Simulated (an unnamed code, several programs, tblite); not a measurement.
Energy against volume for LuP built on the zincblende prototype, at fixed shape and fractional coordinates, computed by several methods (PBE and r2SCAN, where shown, with plane waves in the unnamed code); the cell shown is that of r2SCAN. The symmetry is F-43m (No. 216, cubic); conventional cell a = 6.137 Å, 28.90 Å³ an atom. Lu has 4 P at 2.66 Å; P has 4 Lu at 2.66 Å. (Calculated; spin-unpolarised; the phase may be known or hypothetical.) Energies count from each curve's lowest point; fits are third-order Birch-Murnaghan.

```
Lu P
1.0
     0.00000    3.06875    3.06875
     3.06875    0.00000    3.06875
     3.06875    3.06875    0.00000
Lu P
1 1
Direct
  0.00000 0.00000 0.00000
  0.25000 0.25000 0.25000
```

GFN2-xTB (tblite), on the shape of the cell shown, as a cluster of 64 atoms at the zone centre:

| V (Å³/atom) | E (meV/atom) |
| --- | --- |
| 25.431 | 434.87 |
| 27.165 | 261.86 |
| 28.899 | 138.36 |
| 30.633 | 53.62 |
| 32.367 | 0.00 |

The lowest point is an end point, so the minimum isn't bracketed.

Problem. GFN1-xTB (tblite), on the shape of the cell shown, as a cluster of 64 atoms at the zone centre, gives

| V (Å³/atom) | E (meV/atom) |
| --- | --- |
| 25.431 | 160.28 |
| 27.165 | 63.24 |
| 28.899 | 13.74 |
| 30.633 | 0.00 |
| 32.367 | 14.20 |

This method gives a far smaller gap than DFT, or none.
What equilibrium volume and bulk modulus follow?

Solution. V₀ = 30.54 Å³ an atom and B₀ = 45 GPa.

Problem. r2SCAN, on the shape of its own relaxed cell, gives
```csv
V (Å³/atom),E (meV/atom)
27.165,22.52
28.032,5.35
28.899,0.00
29.766,4.96
30.633,18.88
```
What equilibrium volume and bulk modulus follow?

Solution. V₀ = 28.90 Å³ an atom and B₀ = 63 GPa.

PBE, on the shape of its own relaxed cell:
```tsv
V (Å³/atom)	E (meV/atom)
27.483	21.07
28.360	4.95
29.237	0.00
30.114	4.74
30.991	17.89
```
V₀ = 29.23 Å³ an atom and B₀ = 59 GPa.

light PBE (260 eV, its own mesh), on the shape of the cell shown:
```tsv
V (Å³/atom)	E (meV/atom)
26.587	47.09
27.743	11.31
28.899	4.97
30.055	0.00
31.211	12.19
32.367	56.75
```
The points scatter about a smooth fit, as a low cutoff and a light mesh can make them, so no fit is quoted.

Spin-orbit coupling is left out.

Wall time of the runs, where recorded: PBE single point in the unnamed code (11 runs, 2 atoms), 0.45 to 1.3 s each on 2 threads; r2SCAN single point in the unnamed code (5 runs, 2 atoms), 3 to 3.6 s each on 2 threads. They ran on Arm Neoverse V1. The hosts were shared, so the times are rough. The unnamed code was a development build.
